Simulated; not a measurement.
Calculated field gradients at the nuclei for LiNbO3 under strain

The cell is a structure deposited in the COD, relaxed with PBE at fixed cell and then changed (z compressed by 1 %, ions relaxed).

```cif
data_structure
_symmetry_space_group_name_H-M 'P 1'
_symmetry_Int_Tables_number 1
_cell_length_a 5.6124
_cell_length_b 5.6124
_cell_length_c 5.6124
_cell_angle_alpha 55.334
_cell_angle_beta 55.334
_cell_angle_gamma 55.334
_cell_volume 111.45
loop_
_atom_site_label
_atom_site_type_symbol
_atom_site_fract_x
_atom_site_fract_y
_atom_site_fract_z
_atom_site_occupancy
Li1 Li 0.35677 0.35677 0.35677 1
Li2 Li 0.64323 0.64323 0.64323 1
Nb3 Nb 0.14359 0.14359 0.14359 1
Nb4 Nb 0.85641 0.85641 0.85641 1
O5 O 0.56212 0.95538 0.21729 1
O6 O 0.21729 0.56212 0.95538 1
O7 O 0.95538 0.21729 0.56212 1
O8 O 0.43788 0.04462 0.78271 1
O9 O 0.78271 0.43788 0.04462 1
O10 O 0.04462 0.78271 0.43788 1
```

Atom numbers follow the list; atoms alike are taken as one site, whose name carries the number of the first.

All values are calculated (DFT, PBE, plane waves and PAW, scalar-relativistic, 420 eV cutoff, Γ-centred 7×7×7 k-points, Fermi–Dirac smearing 0.02 eV), not measured.

V_zz is the principal component of the electric field gradient with the largest magnitude, η = (V_xx − V_yy)/V_zz and C_Q = eQV_zz/h.

7Li: I = 3/2, Q = -40.10 mb; ⁹³Nb: I = 9/2, Q = -320.0 mb; ¹⁷O: I = 5/2, Q = -25.58 mb. Quadrupole moments are those of Pyykkö's year-2017 table.

Q: What field gradients does the calculation give at each kind of site?

A: 

```csv
site,atoms (order as listed),first shell,V_zz (10²¹ V/m²),η,C_Q (MHz)
Li,"1, 2",6 O at 2.13–2.25 Å,0.052,0.00,-0.050
Nb,"3, 4",6 O at 1.89–2.14 Å,7.89,0.00,-61.0
O,"5, 6, 7, 8, 9, 10","2 Nb at 1.89–2.14 Å, 2 Li at 2.13–2.25 Å",1.86,0.76,-1.15
```

An axis of threefold or higher order runs through Li and Nb, so V_zz lies along it and η is zero.

Without spin–orbit coupling (the program notes it for Nb) the gradients can shift by some per cent, and by up to a factor of two, as the program warns. With these PAW files V_zz is typically within 2 to 3 % of all-electron values, but misses above 10 % occur on Li.

Timing: the run behind this (10 atoms in its input) needed 12 s on 4 threads of Intel Xeon Platinum 8488C (Sapphire Rapids), with a peak memory of 0.65 GiB. Launch command: `dft run input.yaml --threads 4 --pin off --max-ram 8192MiB --backend cpu --events-out ev --progress --plain --runs-dir out`. The host was shared, so the time is rough. The program was a development build.
